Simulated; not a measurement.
Level of theory: DFT PBE, scalar-relativistic, plane waves, PAW. Cutoff 420 eV, Γ-centred meshes of about 0.25 Å⁻¹ or finer for metals and 0.3 Å⁻¹ for insulators (2π included), Gaussian smearing. No spin polarisation.

These relaxed cells of CuW4 all derive from the bcc lattice, more or less distorted, and differ in how Cu and W are arranged on its sites.

Cell 1.

```xyz
5
Lattice="-1.6158 1.6158 7.3720 1.6158 -1.6158 7.3720 1.6158 1.6158 -7.3720" Properties=species:S:1:pos:R:3 pbc="T T T"
Cu    0.0000    0.0000    0.0000
W     0.0000    0.0000    2.8576
W     0.0000    0.0000    8.7817
W     0.0000    0.0000    5.9624
W     0.0000    0.0000   11.8865
```

Cell 2.

```xyz
5
Lattice="0.0000 2.1983 10.9778 1.6000 0.0000 10.9778 1.6000 2.1983 0.0000" Properties=species:S:1:pos:R:3 pbc="T T T"
Cu    0.0000    0.0000    0.0000
W     1.6000    2.1983    8.8660
W     1.6000    2.1983   13.0895
W     1.6000    2.1983    4.3535
W     1.6000    2.1983   17.6020
```

Cell 3.

```xyz
10
Lattice="1.5975 -2.2141 0.0000 1.5975 2.2141 0.0000 0.0000 0.0000 21.8467" Properties=species:S:1:pos:R:3 pbc="T T T"
Cu    1.5975    1.1070    0.9486
Cu    1.5975   -1.1070   20.8981
W     1.5975    1.1070    9.7873
W     1.5975   -1.1070   12.0594
W     1.5975    1.1070   14.3211
W     1.5975   -1.1070   16.5868
W     1.5975   -1.1070    7.5256
W     1.5975   -1.1070    3.0214
W     1.5975    1.1070    5.2598
W     1.5975    1.1070   18.8253
```

Question: Rank the orderings by energy per atom.

Answer: Cell 3 (Cmme) is lowest; cell 2 (Fmmm) lies 70 meV/atom higher and cell 1 (I4/mmm) lies 160 meV/atom higher. Cell 3, 15.5 Å³/atom, no gap on its mesh: around Cu lie 2 Cu at 2.48 Å, 2 W at 2.62 Å, 4 Cu at 2.73 Å, 2 Cu at 2.92 Å, 2 W at 3.03 Å and 2 Cu at 3.19 Å; W on its first site is surrounded by 8 W at 2.73–2.78 Å and 6 W at 3.16–3.19 Å; W on its second site has 8 W at 2.73–2.77 Å and 6 W at 3.16–3.19 Å; W on its third site is surrounded by 8 W at 2.73–2.77 Å and 6 W at 3.15–3.19 Å; 1 more site not described. Cell 2, 15.4 Å³/atom, no gap on its mesh: Cu has 4 W at 2.65 Å, 4 Cu at 2.72 Å, 4 W at 3.05 Å and 2 Cu at 3.20 Å; around W on its first site lie 2 Cu at 2.65 Å, 6 W at 2.72–2.75 Å, 2 Cu at 3.05 Å and 4 W at 3.14–3.20 Å; W on its second site has 8 W at 2.72–2.78 Å and 6 W at 3.14–3.20 Å. Cell 1, 15.4 Å³/atom, no gap on its mesh: Cu is surrounded by 8 W at 2.68 Å, 2 W at 2.86 Å and 4 Cu at 3.23 Å; W on its first site is surrounded by 8 W at 2.71–2.82 Å, 1 Cu at 2.86 Å and 5 W at 3.10–3.23 Å; W on its second site is surrounded by 4 Cu at 2.68 Å, 5 W at 2.71–2.82 Å and 5 W at 3.10–3.23 Å.

Spin–orbit coupling, which can matter for W, is left out. With atoms moved at random, cell 3 came back. Cell 1 and cell 2 had no clear such test and can be saddle points. Other orderings may lie lower. Some structure types and database cells were kept out of the candidates from the start, so a known form may be missing.

Cost: 3 of the runs behind this (PBE cell relaxation; inputs of 5 to 10 atoms) took 3.2 to 6.7 min of wall time each, on one thread of Arm Neoverse V2. Launch command: `dft run input.yaml --threads 1 --pin off --max-ram 2560MiB --backend cpu --events-out ev --progress --plain --runs-dir out`. The hosts were shared, and the program was a development build.
